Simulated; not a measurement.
The cell is Al2SbP, ordered on the zincblende lattice (I-42d) with 8 atoms a cell; cell and atoms were relaxed with r2SCAN. The symmetry is I-42d (No. 122, tetragonal); a = 5.829 Å, c = 11.568 Å in the conventional setting, 24.56 Å³ an atom. P is surrounded by 4 Al at 2.40 Å; Al is surrounded by 2 P at 2.40 Å and 2 Sb at 2.65 Å; Sb is surrounded by 4 Al at 2.65 Å.

```cif
data_structure
_symmetry_space_group_name_H-M 'I-42d'
_symmetry_Int_Tables_number 122
_cell_length_a 5.8286
_cell_length_b 5.8286
_cell_length_c 11.5677
_cell_angle_alpha 90.000
_cell_angle_beta 90.000
_cell_angle_gamma 90.000
_cell_volume 392.98
loop_
_atom_site_label
_atom_site_type_symbol
_atom_site_symmetry_multiplicity
_atom_site_Wyckoff_symbol
_atom_site_fract_x
_atom_site_fract_y
_atom_site_fract_z
_atom_site_occupancy
P1 P 4 a 0.00000 0.50000 0.25000 1
Al1 Al 8 d 0.28778 0.75000 0.62500 1
Sb1 Sb 4 b 0.50000 0.00000 0.25000 1
```

3 runs of a plane-wave code on this cell differ in the functional (and in the settings that go with it). Levels are in eV from each run's valence top; v1 is the last filled band, c1 the first empty one.

Run A, mean stress -0.2 GPa (compression positive):
```tsv
point	v4	v3	v2	v1	c1	c2
Γ	-2.30	-0.13	-0.13	0.00	1.81	2.38
X	-0.99	-0.99	-0.52	-0.52	2.57	2.57
P	-0.97	-0.97	-0.89	-0.89	3.33	3.33
N	-2.07	-1.68	-1.51	-0.52	3.67	3.78
M	-1.58	-1.58	-1.20	-1.20	1.84	1.84
S	-2.05	-1.69	-0.90	-0.65	2.40	3.36
```

Run B, mean stress 0.0 GPa (compression positive):
```tsv
point	v4	v3	v2	v1	c1	c2
Γ	-2.20	-0.12	-0.12	0.00	1.51	2.06
X	-0.95	-0.95	-0.52	-0.52	2.30	2.30
P	-0.93	-0.93	-0.86	-0.86	3.01	3.01
N	-1.98	-1.62	-1.45	-0.51	3.31	3.40
M	-1.51	-1.51	-1.17	-1.17	1.54	1.54
S	-1.96	-1.62	-0.87	-0.63	2.08	3.01
```

Run C, mean stress +1.2 GPa (compression positive):
```tsv
point	v4	v3	v2	v1	c1	c2
Γ	-2.09	-0.11	-0.11	0.00	1.23	1.76
X	-0.89	-0.89	-0.49	-0.49	1.87	1.87
P	-0.88	-0.88	-0.82	-0.82	2.63	2.63
N	-1.91	-1.57	-1.39	-0.50	2.97	3.05
M	-1.44	-1.44	-1.10	-1.10	1.26	1.26
S	-1.87	-1.55	-0.83	-0.60	1.78	2.67
```

Question: Match the runs to PBE, r2SCAN, HSE06.

Answer: A is HSE06, B is r2SCAN, C is PBE. In order of the gap: PBE 1.23, r2SCAN 1.51, HSE06 1.81 eV.

All values are calculated for a non-magnetic cell, which may be hypothetical.

Spin-orbit coupling is left out, which matters wherever the heavy atoms make up the band edges.

The stress of a hybrid is loosely converged in these runs.

Wall time of the runs with 8 atoms in the input: PBE band structure, 4 s; r2SCAN single point, 5.2 s; PBE relaxation, 11 s; r2SCAN relaxation, 17 s; HSE06 single point, 88 s. They ran on 4 threads of AMD EPYC 9R45 (Zen 5). Launch command: `dft run input.yaml --threads 4 --pin off --max-ram 6451MiB --backend cpu --events-out ev --progress --plain --runs-dir out`. Each time covers all that its run computed. The hosts were shared, and the program was a development build.
